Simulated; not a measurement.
# AlAs: a single-point run

Aim: a sound single-point run of AlAs. The structure is shown as the input types it. The cell is built on a prototype (NiAs type) and needn't be the phase found in nature.

Program: an electronic-structure code. Level of theory: density functional or hybrid calculation with the settings of its input, plane waves (as first typed). These are calculated values, not measurements.

1 further run of the same task is left out (it didn't finish).

### 1 Starting point

Symmetry: P6_3/mmc, No. 194, hexagonal system. Conventional cell: a = 3.758 Å, b = 3.758 Å, c = 5.907 Å, α = 90.00°, β = 90.00°, γ = 120.00°. Around Al (site symmetry -3m) lie 6 As at 2.62 Å and 2 Al at 2.95 Å. As (site symmetry -6m2) is surrounded by 6 Al at 2.62 Å.

Coordinates:

```cif
data_structure
_symmetry_space_group_name_H-M 'P6_3/mmc'
_symmetry_Int_Tables_number 194
_cell_length_a 3.7580
_cell_length_b 3.7580
_cell_length_c 5.9069
_cell_angle_alpha 90.000
_cell_angle_beta 90.000
_cell_angle_gamma 120.000
_cell_volume 72.24
loop_
_atom_site_label
_atom_site_type_symbol
_atom_site_symmetry_multiplicity
_atom_site_Wyckoff_symbol
_atom_site_fract_x
_atom_site_fract_y
_atom_site_fract_z
_atom_site_occupancy
Al1 Al 2 a 0.00000 0.00000 0.00000 1
As1 As 2 c 0.33333 0.66667 0.25000 1
```

### 2 The run

Input file input.yaml:

```yaml
crystal:
  lattice:
    - [3.7579708945, 0.0, 0.0]
    - [-1.8789854473, 3.2544982613, 0.0]
    - [0.0, 0.0, 5.9068880427]
  atoms:
    - { symbol: Al, position: [0.0, 0.0, 0.0] }
    - { symbol: Al, position: [0.0, 0.0, 0.5] }
    - { symbol: As, position: [0.3333333333, 0.6666666667, 0.25] }
    - { symbol: As, position: [0.6666666667, 0.3333333333, 0.75] }
kpoints:
  mp_grid: { grid: [6, 6, 4] }
hamiltonian:
  xc: r2scan
scf:
  occupations: { method: gaussian, width: 1.5 }
  n_extra_bands: 5
output:
  forces: true
  stress: true
  eigenvalues: true
```

Command:

```
$ dft run input.yaml --threads 4 --pin off --max-ram 3686MiB --backend cpu --events-out ev --progress --plain --runs-dir out
```

Output, cut to the lines that bear on the results:

```text
Warning: RAYON_NUM_THREADS=4 ignored (pool sized by the plan → 4); use --threads N
scf.n_extra_bands = 5 over 18 filled bands (N_el = 36.0): the run solves 23 bands
[...]
Pseudopotentials: kind: paw
Pseudopotential: Al, paw, valence charge 3, recommended cutoff 500 eV (meta_gga), Al.paw
Pseudopotential: As, paw, valence charge 15, recommended cutoff 500 eV (meta_gga), As.paw
Functional definition: r2SCAN
[...]
Crystal: 4 atoms, lattice volume = 72.243 Å³
Basis set: ecut = 500 eV, 1797 PW (Γ), exchange–correlation on 120×120×180 points (64 copies of the dense FFT grid, shifted against one another)
Bands: 23, of which v1, the nominal top of the filled ones, is band 18 counted from 1 (17 counted from 0)
Symmetry: 24 space group operations
Space group: P63/mmc (ITA 194), of the structure as read, at distance tolerance 4.2e-5 Å
k-points: 21 of 144
[...]
SCF iter   1: F=—  HF=-10811.626479 eV  |F-HF|=—  |Δ(HF+E_count)|=         —  Δρ=3.05e-3  dr2=1.00e-2  dr2_τ=1.44e-2  ethr=1.77e-3  ⟨swp⟩=4.9  Hψ=2079  notcnv=0
[...]
SCF iter   7: F=-10811.692227 eV  HF=-10811.692227 eV  |F-HF|=7.31e-10  |Δ(HF+E_count)|=   1.46e-8  Δρ=3.71e-6  dr2=1.61e-8  dr2_τ=1.10e-10  ethr=2.78e-10  ⟨swp⟩=5.5  Hψ=2093  notcnv=0
[...]
SCF converged after 7 iterations
Free energy (F): -10811.692227 eV
[...]
E sigma→0 (E₀):  -10811.103343 eV
Entropy (-TS):   -1.177768 eV (-294.442 meV/atom)
Fermi energy:    9.985509 eV
[...]
--- Forces (eV/Å), atoms counted from 1 ---
  atom   1  Al    -0.00000000     0.00000000     0.00000000
  atom   2  Al     0.00000000     0.00000000     0.00000000
  atom   3  As     0.00000000     0.00000000     0.00000000
  atom   4  As    -0.00000000    -0.00000000     0.00000000
[...]
--- Stress (GPa, compression-positive) ---
        1.283185       0.000000       0.000000
       -0.000000       1.283185       0.000000
        0.000000       0.000000       3.928927
  P = ⅓ Tr σ = 2.1651 GPa (21.651 kbar)
--- Band table (eV; the first three rows and the last of 21) ---
  k-point 0: bands = ["-26.2069", "-26.2069", "-26.2068", "-26.2068", "-26.2065", "-26.2065", "-26.2031", "-26.2031", "-26.1949", "-26.1940", "-4.4479", "-1.8661", "2.1456", "8.9197", "8.9197", "9.1354", "9.1354", "10.3373", "11.2812", "12.1425", "15.0420", "15.0420", "15.3264"]
[...]
```

Wall time 2.3 s (4 threads of Arm Neoverse V1, shared host); peak memory 0.54 GiB.

### 3 Can this be trusted?

The run converged and reported no error. Convergence says nothing about whether the input makes sense.

In the input, scf.occupations.method is gaussian; scf.occupations.width is 1.5. Occupations are smeared over electronvolts, wider than many features of the bands.

The test: set scf.occupations.method to fermi_dirac and scf.occupations.width to 0.02.

### 4 Second run, to compare

input.yaml, as its differences from that of step 2:

```diff
@@ -15,3 +15,3 @@
 scf:
-  occupations: { method: gaussian, width: 1.5 }
+  occupations: { method: fermi_dirac, width: 0.02 }
   n_extra_bands: 5
```

Command:

```
$ dft run input.yaml --threads 4 --pin off --max-ram 3686MiB --backend cpu --events-out ev --progress --plain --runs-dir out
```

Excerpt of the output:

```text
[...]
Basis set: ecut = 500 eV, 1797 PW (Γ), exchange–correlation on 120×120×180 points (64 copies of the dense FFT grid, shifted against one another)
[...]
k-points: 21 of 144
[...]
SCF iter   1: F=—  HF=-10811.122355 eV  |F-HF|=—  |Δ(HF+E_count)|=         —  Δρ=6.57e-3  dr2=5.66e-2  dr2_τ=1.61e-2  ethr=1.77e-3  ⟨swp⟩=6.6  Hψ=2372  notcnv=0
preconditioner: auto → Resta (q_TF=auto, 2.429 Å⁻¹)  ε∞=4.3  [insulator: Δε(μ)=0.150 eV  Ē_g=9.597 eV  σ=0.020 eV  W_gap=0.91  n_scr=22 (ndim 8)  ℏωp=17.5 eV  f_vac=0.000  D(μ)=0.68/eV (n_scr^D=2)  ε∞_Penn≈4.3]
SCF iter   2: F=—  HF=-10811.186922 eV  |F-HF|=—  |Δ(HF+E_count)|=   6.46e-2  Δρ=3.91e-3  dr2=1.72e-2  dr2_τ=8.84e-5  ethr=1.57e-4  ⟨swp⟩=2.3  Hψ=1128  notcnv=0  defer=18
[...]
SCF iter   6: F=—  HF=-10811.182388 eV  |F-HF|=—  |Δ(HF+E_count)|=   1.06e-6  Δρ=1.46e-5  dr2=1.23e-7  dr2_τ=8.37e-10  ethr=3.61e-8  ⟨swp⟩=2.0  Hψ=629  notcnv=0  defer=18
SCF iter   7: F=-10811.182388 eV  HF=-10811.182388 eV  |F-HF|=1.53e-10  |Δ(HF+E_count)|=   4.53e-8  Δρ=3.64e-6  dr2=1.20e-8  dr2_τ=4.42e-11  ethr=2.78e-10  ⟨swp⟩=8.5  Hψ=2053  notcnv=0
[...]
SCF converged after 7 iterations
Free energy (F): -10811.182388 eV
[...]
E sigma→0 (E₀):  -10811.181532 eV
[...]
Fermi energy:    9.705284 eV
[...]
  P = ⅓ Tr σ = 0.0190 GPa (0.190 kbar)
[...]
```

Wall time 1.8 s (4 threads of Arm Neoverse V1, shared host); peak memory 0.54 GiB.

```csv
run,ending,energy change,pressure (GPa),gap (eV),force (eV/Å),cycles,time
first try,converged,+19.5 meV/atom (σ→0),2.2,0.00,0.00,7,2.3 s
second try,converged,0,0.0,0.00,0.00,7,1.8 s
```

### 5 Summary of results

```
                           quantity                      value
                          first try    converged, 7 SCF cycles
                 fault in the input      smearing far too wide
                         second try    converged, 7 SCF cycles
energy (zero set by the potentials)             -10811.1824 eV
                           pressure                   0.02 GPa
                    gap on the mesh  none (metal on this mesh)
                      largest force                 0.000 eV/Å
```

**Reading.** Both runs converge, but the first lies +19.5 meV/atom from the second (σ→0 energies, a poor extrapolation at such a width); on mending, the pressure goes from 2.2 to 0.0 GPa. The second, on usual settings, is the one to trust of the two, though its own convergence isn't tested here.
